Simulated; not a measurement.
Rb₂TiCl₆: single run

Launch command:

```bash
dft run input.yaml --threads 1 --pin off --max-ram 2560MiB --backend cpu --events-out ev --progress --plain --runs-dir out
```

Input:

```yaml
crystal:
  lattice:
    - [0.0, 9.60905691, 9.60905691]
    - [9.60905691, 0.0, 9.60905691]
    - [9.60905691, 9.60905691, 0.0]
  atoms:
    - { symbol: Ti, position: [0.0, 0.0, 0.0] }
    - { symbol: Rb, position: [0.25, 0.25, 0.25] }
    - { symbol: Rb, position: [0.75, 0.75, 0.75] }
    - { symbol: Cl, position: [0.77, 0.23, 0.23] }
    - { symbol: Cl, position: [0.23, 0.77, 0.23] }
    - { symbol: Cl, position: [0.23, 0.77, 0.77] }
    - { symbol: Cl, position: [0.77, 0.23, 0.77] }
    - { symbol: Cl, position: [0.23, 0.23, 0.77] }
    - { symbol: Cl, position: [0.77, 0.77, 0.23] }
  symmetry: { tolerance: 0.0003 }
kpoints:
  mp_grid: { grid: [3, 3, 3], shift: [0, 0, 0] }
magnetization:
  spin_polarized: false
scf:
  occupations: { method: fermi_dirac }
  max_iter: 100
hamiltonian:
  pseudopotentials: { kind: paw }
  xc: pbe
basis:
  ecutwfc: 420
output:
  forces: true
  stress: true
  eigenvalues: true
```

Origin of the cell: a known structure type with other elements, at an estimated volume, so it need not be a known compound.

The smearing width isn't typed, so it takes its default of 0.1 eV.

Output (shortened):

```
SCF iter   1: F=—  HF=-15511.819086 eV  Δρ=3.01e-2  dr2=5.08e1
SCF iter   2: F=—  HF=-15606.998012 eV  Δρ=1.38e-1  dr2=9.27e2  defer=9  recentre
SCF iter   3: F=—  HF=-15508.938996 eV  Δρ=2.16e-2  dr2=2.47e1  defer=11
SCF iter   4: F=—  HF=-15515.275455 eV  Δρ=9.30e-2  dr2=4.44e2  defer=28  recentre
[… 10 lines left out …]
SCF iter  15: F=—  HF=-15507.422228 eV  Δρ=1.13e-5  dr2=3.11e-6  defer=28
SCF iter  16: F=—  HF=-15507.422228 eV  Δρ=3.83e-6  dr2=7.21e-7  defer=28
SCF iter  17: F=—  HF=-15507.422228 eV  Δρ=1.85e-6  dr2=1.67e-7  defer=28
SCF iter  18: F=-15507.422228 eV  HF=-15507.422228 eV  Δρ=6.23e-7  dr2=1.01e-8
SCF 1 converged in 18 iterations: F = -15507.422228 eV  dr2 = 1.01e-8
SCF converged after 18 iterations
Free energy (F): -15507.422228 eV
Harris-Foulkes:  -15507.422228 eV  (|F-HF|=5.74e-9)
Internal energy: -15506.219868 eV  (E = F + TS)
E sigma→0 (E₀):  -15506.821048 eV
Entropy (-TS):   -1.202359 eV (-133.595 meV/atom)
[… 21 lines left out …]
  atom   5  Cl    -0.000000    -0.534391     0.000000
  atom   6  Cl     0.534391     0.000000    -0.000000
  atom   7  Cl    -0.000000     0.534391    -0.000000
  atom   8  Cl    -0.000000     0.000000    -0.534391
  atom   9  Cl    -0.000000    -0.000000     0.534391
  max |Σ_I F_I| component: 2.22e-16 eV/Å
--- Stress (GPa, compression-positive) ---
       -0.564754      -0.000000       0.000000
        0.000000      -0.564754       0.000000
        0.000000       0.000000      -0.564754
  P = ⅓ Tr σ = -0.5648 GPa (-5.648 kbar)
```

Q: Why shouldn't this run be trusted?

A: It holds a lattice typed in bohr: `crystal.lattice` scaled. The calculation finished and met its thresholds. Its numbers aren't properties of the system.

Time: 55 s of wall time on 1 CPU thread(s) of a shared host, from the program's own first density.
